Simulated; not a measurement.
**Calculated with an electronic-structure code: Cs$_{2}$InBiCl$_{6}$, settings compared**

Launch command:

```bash
dft run input.yaml --threads 1 --pin off --max-ram 2560MiB --backend cpu --events-out ev --progress --plain --runs-dir out
```

Input:

```yaml
crystal:
  lattice:
    - [0.0, 5.274741, 5.274741]
    - [5.274741, 0.0, 5.274741]
    - [5.274741, 5.274741, 0.0]
  atoms:
    - { symbol: Cs, position: [0.25, 0.25, 0.25] }
    - { symbol: Cs, position: [0.75, 0.75, 0.75] }
    - { symbol: In, position: [0.0, 0.0, 0.0] }
    - { symbol: Bi, position: [0.5, 0.5, 0.5] }
    - { symbol: Cl, position: [0.76021, 0.23979, 0.23979] }
    - { symbol: Cl, position: [0.23979, 0.76021, 0.23979] }
    - { symbol: Cl, position: [0.23979, 0.76021, 0.76021] }
    - { symbol: Cl, position: [0.76021, 0.23979, 0.76021] }
    - { symbol: Cl, position: [0.23979, 0.23979, 0.76021] }
    - { symbol: Cl, position: [0.76021, 0.76021, 0.23979] }
  symmetry: { tolerance: 0.0003 }
kpoints:
  mp_grid: { grid: [3, 3, 3], shift: [0, 0, 0] }
magnetization:
  spin_polarized: false
scf:
  occupations: { method: gaussian, width: 0.0434 }
hamiltonian:
  pseudopotentials: { kind: paw }
  xc: pbe
basis:
  ecutwfc: 420
output:
  forces: true
  stress: true
  eigenvalues: true
```

Origin of the cell: a known structure type with other elements, at an estimated volume, so it need not be a known compound.

Output of this run (shortened):

```
SCF iter   1: F=—  HF=-35825.324625 eV  Δρ=3.01e-3  dr2=1.08e-1
SCF iter   2: F=—  HF=-35825.306204 eV  Δρ=1.95e-3  dr2=3.93e-2  defer=10
SCF iter   3: F=—  HF=-35825.299344 eV  Δρ=1.36e-3  dr2=1.37e-2  defer=4
SCF iter   4: F=—  HF=-35825.297149 eV  Δρ=4.52e-4  dr2=1.26e-3  defer=4
SCF iter   5: F=—  HF=-35825.296966 eV  Δρ=2.82e-4  dr2=4.58e-4  defer=4
SCF iter   6: F=—  HF=-35825.296913 eV  Δρ=1.46e-4  dr2=1.48e-4  defer=4
SCF iter   7: F=—  HF=-35825.296819 eV  Δρ=5.99e-5  dr2=9.04e-6  defer=4
SCF iter   8: F=—  HF=-35825.296731 eV  Δρ=1.79e-5  dr2=1.94e-6  defer=4
SCF iter   9: F=-35825.296731 eV  HF=-35825.296731 eV  Δρ=3.93e-6  dr2=3.79e-8
SCF 1 converged in 9 iterations: F = -35825.296731 eV  dr2 = 3.79e-8
SCF converged after 9 iterations
Free energy (F): -35825.296731 eV
Harris-Foulkes:  -35825.296731 eV  (|F-HF|=3.04e-8)
Internal energy: -35825.291691 eV  (E = F + TS)
E sigma→0 (E₀):  -35825.294211 eV
Entropy (-TS):   -0.005040 eV (-0.504 meV/atom)
Fermi energy:    7.433283 eV
--- Per-component energies (eV) ---
  E_band       = -371.313224
  E_kinetic    = 1807.806388
  E_local      = -5437.086049  (includes V_loc(G=0)·N_el)
  E_nonlocal   = 1162.272261
  E_hartree    = 1971.255523
  E_xc         = -1366.292399
  E_vxc        = -1239.072834  (∫ρ·V_xc dr)
  E_paw        = -28904.410352  (= ΣΔE_a)
  E_vpaw       = -607.738957  (= ΣTr[D̂ρ^β])
  E_aug_tail   = 0.000151  (compensation charges beyond the density's cutoff)
  E_ewald      = -5058.837214
  E_smearing   = -0.005040  (= −TS)
  Σ components = -35825.296731   (vs F -35825.296731, Δ=0.00e0)
--- Forces (eV/Å), atoms counted from 1 ---
  atom   1  Cs    -0.000000     0.000000    -0.000000
  atom   2  Cs    -0.000000     0.000000     0.000000
  atom   3  In     0.000000    -0.000000     0.000000
[… 2 lines left out …]
  atom   6  Cl     0.000000     0.815992     0.000000
  atom   7  Cl    -0.815992     0.000000     0.000000
  atom   8  Cl    -0.000000    -0.815992     0.000000
  atom   9  Cl     0.000000    -0.000000     0.815992
  atom  10  Cl     0.000000    -0.000000    -0.815992
  max |Σ_I F_I| component: 3.41e-16 eV/Å
--- Stress (GPa, compression-positive) ---
        6.685376       0.000000      -0.000000
        0.000000       6.685376      -0.000000
        0.000000      -0.000000       6.685376
  P = ⅓ Tr σ = 6.6854 GPa (66.854 kbar)
```

The same input was run again with these changes:

1. `accuracy` default → medium
2. `basis.ecutrho_ratio` default → 12; `scf.occupations.width` 0.0434 → 0.1; `scf.mixing.preconditioner` default → none
3. `basis.xc_grid` default → 4
4. `hamiltonian.hubbard` default → { sites: [{ species: Cl, l: f, u_eff: 30.0 }] }; `scf.max_iter` default → 100

```tsv
run	end	SCF iterations	P (GPa)	max force component (eV/Å)	moment (μB)	ΔE(σ→0) (meV/atom)
base	converged	9	6.69	0.816	–	0
1	converged	9	6.69	0.816	–	0.00
2	converged	7	6.71	0.827	–	-0.30
3	converged	9	6.69	0.816	–	0.00
4	input refused	0	–	–	–	–
```

Energies are compared only where functional, datasets, charge and starting cell are the same.

Caveats of the base run: no spin, though holes on the anions or broken bonds may carry moments; no spin-orbit coupling, though heavy elements are present; the k mesh is coarse if the cell is a metal.

The base run ran for 4.8 s on 1 thread of Arm Neoverse V2, with other jobs on the host, peak memory 0.54 GiB, from the program's own first density.
